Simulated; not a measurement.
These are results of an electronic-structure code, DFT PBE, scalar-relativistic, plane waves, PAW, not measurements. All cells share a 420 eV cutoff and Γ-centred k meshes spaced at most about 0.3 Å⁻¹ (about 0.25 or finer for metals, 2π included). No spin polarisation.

Temperature and zero-point effects are left out.

**Question.** Order these relaxed structures of Ta2NbN3 by energy, lowest first, with the energy over the lowest of them.
A.

```xyz
6
Lattice="5.1178 0.0000 0.0000 -2.5589 4.4321 0.0000 0.0000 0.0000 2.8923" Properties=species:S:1:pos:R:3 pbc="T T T"
Ta    2.5589    1.4774    0.0000
Ta    0.0000    2.9548    0.0000
Nb    0.0000    0.0000    0.0000
N     1.7320    0.0000    1.4461
N     1.6929    2.9322    1.4461
N    -0.8660    1.5000    1.4461
```

B.

```xyz
6
Lattice="5.2280 0.0000 0.0000 -2.6140 4.5276 0.0000 0.0000 0.0000 2.9187" Properties=species:S:1:pos:R:3 pbc="T T T"
Ta    0.0000    3.0184    1.4594
Ta    2.6140    1.5092    1.4594
Nb    0.0000    0.0000    0.0000
N     2.0632    0.0000    0.0000
N    -1.0316    1.7868    0.0000
N     1.5824    2.7408    0.0000
```

**Answer.** B (0 meV/atom), A (26 meV/atom). Forms: B P-62m; A P-62m. Counting N atoms around Nb and Ta (those within 1.25 times the shortest such distance or 1.15 times the sum of covalent radii, 1.27 where that leaves under three): B has Ta 6, Nb 3; A has Ta 6, Nb 6. Both come from invented guesses.

For metals, differences of a few meV/atom aren't resolved. These runs have no spin–orbit coupling, which can matter for Ta. Cells relaxed within their symmetry can be saddle points. Some candidate types were left out of the draw beforehand, so a known form may be missing.
